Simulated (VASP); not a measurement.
SmO:

```xyz
4
Lattice="0.0000 3.0798 3.0798 3.0798 0.0000 3.0798 3.0798 3.0798 0.0000" Properties=species:S:1:pos:R:3 pbc="T T T"
Sm    0.0000    0.0000    0.0000
Sm    3.0798    3.0798    3.0798
O     1.5399    1.5399    1.5399
O     4.6198    4.6198    4.6198
```

The cell comes from a database or a generator and needn't be the stable form of this composition.

Base run:

- Program: VASP 6.6.1
- Functional: PBE
- Potentials or basis: VASP PAW PBE potentials, release 64 (Sm, O)
- Cutoff: 520 eV
- k mesh: 6 × 6 × 6
- Occupations: fermi-dirac, width 0.05 eV
- Spin: non-collinear spin, antiferromagnetic start
- Starting moments: [[5.0, 0.0, 0.0], [-5.0, -0.0, -0.0], [0.0, 0.0, 0.0], [0.0, 0.0, 0.0]] μB

Its results: band gap on the k mesh none (metal or under the smearing width); pressure -0.7 GPa; net moment 0.00 μB per cell.

Problem. The run is repeated on the same cell with these changes: spin from non-collinear spin, antiferromagnetic start to collinear spin, ferromagnetic start; moments at the start from [5.0, 0.0, 0.0, -5.0, -0.0, -0.0, 0.0, 0 to [5.0, 5.0, 0.0, 0.0]. What comes out?

Solution. Band gap on the k mesh none (metal or under the smearing width); pressure -0.9 GPa; net moment 11.97 μB per cell; site moments Sm +5.65; O -0.08 μB.

Caveats: the magnetic or orbital state may not be the lowest; spin-orbit coupling is left out, which moves the levels of the heavy elements; without U or exact exchange the f levels are misplaced, which can close gaps and shift moments and volumes.

Of two timed runs behind this (PBE single point; inputs of 4 atoms), the shorter took 53 s of wall time and the longer 6.9 min, on one MPI rank of Intel Xeon 6975P-C (Granite Rapids). Launch command of the longer: `mpirun -np 1 vasp_ncl > vasp.out`. The hosts were shared, so the times are rough.
